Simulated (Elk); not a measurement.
**Eigenvalues along a path: a virtual crystal with nuclear charges 47.20**

```
cell (Å)
  0.0000 2.1483 2.1483
  2.1483 0.0000 2.1483
  2.1483 2.1483 0.0000
atom  nuclear charge  fractional position
  1  47.20  0.0000 0.0000 0.0000
```

The cell is a prototype at a set volume, not relaxed; it needn't be the stable phase.

Level of theory: DFT with PBE, scalar-relativistic, in Elk 11.2.3 (with local patches); a Γ-centred 15×15×15 k mesh, Fermi–Dirac smearing of 0.082 eV, R·Kmax = 7.5, lmax = 8, sphere radii Z=47.20 2.60 bohr, no spin polarisation. all-electron APW+lo with Dirac cores.

This run: fcc structure.

Fractional nuclear charges stand for the mean of neighbouring elements (virtual-crystal approximation).

Elk's basis wasn't converged run by run.

Path points, in fractions of the reciprocal vectors: Γ (0.000, 0.000, 0.000), X (0.500, 0.000, 0.500), U (0.625, 0.250, 0.625), K (0.375, 0.375, 0.750), L (0.500, 0.500, 0.500), W (0.500, 0.250, 0.750). The distance column jumps between branches of the path. Levels in eV from the Fermi level; bands 4 to 11, counted from the lowest band of the run. The gap is zero.

```
# k(1/Å) point b4 b5 b6 b7 b8 b9 b10 b11
0.000 Γ -7.29 -5.20 -5.20 -5.20 -4.44 -4.44 15.97 18.35
0.209 - -7.10 -5.26 -5.14 -5.14 -4.50 -4.41 15.83 17.39
0.418 - -6.58 -5.42 -4.97 -4.97 -4.62 -4.34 15.52 15.57
0.627 - -5.98 -5.63 -4.69 -4.69 -4.51 -4.23 13.68 13.68
0.836 - -5.88 -5.87 -4.37 -4.37 -4.11 -3.55 11.98 11.98
1.045 - -6.08 -6.08 -4.05 -4.05 -3.99 -1.94 9.29 10.61
1.253 - -6.27 -6.22 -3.91 -3.80 -3.80 -0.06 6.45 9.72
1.462 X -6.34 -6.26 -3.87 -3.69 -3.69 1.17 4.90 9.41
1.635 - -6.29 -6.21 -3.93 -3.85 -3.73 1.45 4.93 8.33
1.807 - -6.18 -6.01 -4.20 -4.07 -3.80 2.21 4.99 6.39
1.979 U -6.03 -5.70 -4.59 -4.26 -3.91 3.29 4.03 5.51
2.875 K -6.03 -5.70 -4.59 -4.26 -3.91 3.29 4.03 5.51
3.069 - -5.83 -5.34 -4.98 -4.47 -4.08 1.85 4.77 5.98
3.263 - -5.64 -5.27 -5.08 -4.64 -4.28 -0.17 6.44 6.89
3.457 - -5.51 -5.42 -4.98 -4.71 -4.50 -1.91 8.23 8.28
3.650 - -5.61 -5.45 -4.96 -4.72 -4.71 -3.26 10.00 10.25
3.844 - -6.07 -5.40 -4.95 -4.91 -4.64 -4.06 12.10 12.29
4.038 - -6.68 -5.32 -5.07 -5.03 -4.55 -4.37 14.29 14.44
4.232 - -7.13 -5.23 -5.16 -5.15 -4.47 -4.43 15.71 16.84
4.426 Γ -7.29 -5.20 -5.20 -5.20 -4.44 -4.44 15.97 18.35
4.637 - -7.10 -5.23 -5.15 -5.15 -4.45 -4.45 15.44 16.83
4.848 - -6.60 -5.22 -5.07 -5.07 -4.45 -4.45 12.59 16.50
5.059 - -6.19 -5.04 -5.04 -4.77 -4.34 -4.34 9.41 16.17
5.270 - -6.19 -5.11 -5.11 -4.13 -4.13 -3.51 6.38 15.61
5.481 - -6.28 -5.17 -5.17 -3.92 -3.92 -1.82 3.67 15.15
5.692 L -6.31 -5.19 -5.19 -3.85 -3.85 -0.56 2.07 14.98
5.865 - -6.24 -5.23 -5.14 -4.02 -3.86 -0.26 2.11 14.44
6.037 - -6.06 -5.33 -4.98 -4.40 -3.88 0.50 2.25 12.75
6.209 - -5.82 -5.48 -4.79 -4.73 -3.91 1.53 2.53 10.53
6.382 - -5.62 -5.58 -5.09 -4.51 -3.88 2.71 3.03 8.45
6.554 - -5.73 -5.40 -5.27 -4.42 -3.77 3.83 3.96 6.61
6.726 W -5.77 -5.34 -5.34 -4.41 -3.71 4.77 4.77 5.31
6.909 - -5.88 -5.74 -4.85 -4.30 -3.71 3.45 5.21 6.19
7.092 - -6.09 -6.03 -4.33 -4.10 -3.70 2.31 5.04 7.61
7.275 - -6.27 -6.21 -3.94 -3.89 -3.70 1.48 4.94 8.84
7.458 X -6.34 -6.26 -3.87 -3.69 -3.69 1.17 4.90 9.41
```

The Elk run behind this took 15 s of wall time on one thread of Arm Neoverse V1. Command: `OMP_NUM_THREADS=1 elk`. The host was shared with other jobs.
